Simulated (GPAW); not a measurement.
**TiO in GPAW: convergence with convergence criteria**

Input of the first run (convergence criteria density=0.001 energy=0.01 eigenstates=0.0001); the others differ in this setting and in those tied to it:

The input run.py:

```python
from ase.dft.bandgap import bandgap
from ase.io import read, write
from ase.units import GPa
from gpaw import GPAW, PW

atoms = read('TiO.xyz')

calc = GPAW(mode=PW(800),
            xc='PBE',
            kpts={'size': (7, 7, 6), 'gamma': True},
            occupations={'name': 'fermi-dirac', 'width': 0.05},
            nbands=19,
            convergence={'density': 0.001, 'energy': 0.01, 'eigenstates': 0.0001},
            maxiter=100,
            txt='gpaw.txt')
atoms.calc = calc
energy = atoms.get_potential_energy()
forces = atoms.get_forces()
stress = atoms.get_stress()
calc.write('gs.gpw')
write('result.traj', atoms)
print(f'Energy: {energy:.6f} eV')
print('Forces (eV/A):')
print(forces.round(4))
print('Stress (GPa):', (stress / GPa).round(3))
print('Fermi level:', round(calc.get_fermi_level(), 4), 'eV')
print(f'Gap: {bandgap(calc)[0]:.4f} eV, direct: {bandgap(calc, direct=True)[0]:.4f} eV')
```

The input TiO.xyz:

```xyz
2
Lattice="3.0093900000 0.0000000000 0.0000000000 0.0000000000 3.0093900000 0.0000000000 0.0000000000 0.0000000000 3.6804200000" Properties=species:S:1:pos:R:3 pbc="T T T"
Ti     0.0000000000      0.0000000000      0.0000000000
O      0.0000000000      0.0000000000      1.8402100000
```

Potentials or basis: GPAW PAW data sets (gpaw-data 1.2.1), pw.

Run with:

```console
$ OMP_NUM_THREADS=1 python run.py
```

The cell was built by a generator and needn't be a form met in nature.

Hardware: 1 thread of Arm Neoverse V2 (shared host).

| convergence criteria | energy less the tightest run, at zero smearing (meV/atom) | SCF cycles | CPU time (s) | peak memory (GiB) |
| --- | --- | --- | --- | --- |
| density=0.001 energy=0.01 eigenstates=0.0001 | 0.00 | 8 | 13 | 0.17 |
| default | 0.00 | 9 | 15 | 0.17 |
| density=1e-05 energy=1e-05 | 0.00 | 11 | 17 | 0.17 |
| density=1e-05 forces=0.0001 | 0.00 | 12 | 17 | 0.17 |
| density=1e-06 energy=1e-06 eigenstates=1e-10 | 0.00 | 12 | 19 | 0.17 |

Against the tightest run, the energy stays within 1 meV/atom from density=0.001 energy=0.01 eigenstates=0.0001 on. The tightest run that finished is the yardstick and may itself not be fully converged.

Caveat, for the tightest run too: semilocal functionals often make such compounds metallic where correlation or magnetic order opens a gap, which also shifts bond lengths.
